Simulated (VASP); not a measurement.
# GeSe, self-consistent run: which settings are enough?

GeSe, molecule in box, 2 atoms in the cell. R2SCAN; PAW potentials Ge_d, Se (PBE set). VASP 6.6.1.

Wanted: energy within 1 meV/atom.

What the run is for: comparing ways to reach the ground state.

POSCAR:
```
GeSe
1.0
    9.0000000000      0.0000000000      0.0000000000
    0.0000000000      9.0000000000      0.0000000000
    0.0000000000      0.0000000000     12.0000000000
Ge Se
1 1
Direct
    0.5014444400      0.5023333300      0.4138904600
    0.5014444400      0.5023333300      0.5917762100
```

## Way to the ground state

| Way to the ground state | Energy less reference (meV/atom) | Time (s) |
|---|---|---|
| plain run (ALGO Normal) | 0.0 | 212 |
| PBE orbitals, then all bands at once (ALGO All, ISEARCH 1) (time of both runs) | 0.0 | 102 |
| PBE orbitals, then ALGO Normal (time of both runs) | 0.0 | 101 |
| ALGO Fast | 0.0 | 193 |
| all bands at once from scratch | 0.0 | 96 |
| PBE orbitals, then damped steps (TIME 0.2) (time of both runs) | 0.0 | 93 |
| PBE orbitals, then damped steps (TIME 0.5) (time of both runs) | 0.0 | 84 |
| linear mixing | 0.0 | 55 |
| slow linear mixing | 0.0 | 119 |
| more empty bands | 0.0 | 152 |
| kinetic-energy density not mixed (LMIXTAU F) | 0.0 | 73 |

Chosen: linear mixing, the fastest of those that stay within half of the tolerance.

## The input

INCAR:
```
METAGGA = R2SCAN
ISMEAR = 0
SIGMA = 0.03
LWAVE = F
LCHARG = F
ISIF = 0
NELM = 100
ALGO = Normal
PREC = Accurate
LASPH = T
LREAL = F
EDIFF = 1E-6
GGA_COMPAT = F
ENCUT = 450
EFERMI = MIDGAP
NELMDL = -8
LMIXTAU = T
AMIX = 0.2
BMIX = 1E-4
```

KPOINTS:
```
k-points
0
Gamma
  1 1 1
```

Commands:
```
cat potpaw_PBE.64/Ge_d/POTCAR potpaw_PBE.64/Se/POTCAR > POTCAR
mpirun -np 1 vasp_gam > vasp.out
```

The chosen input took VASP 6.6.1 55 s on 1 core (Intel Xeon 6975P-C (Granite Rapids)), a shared host.
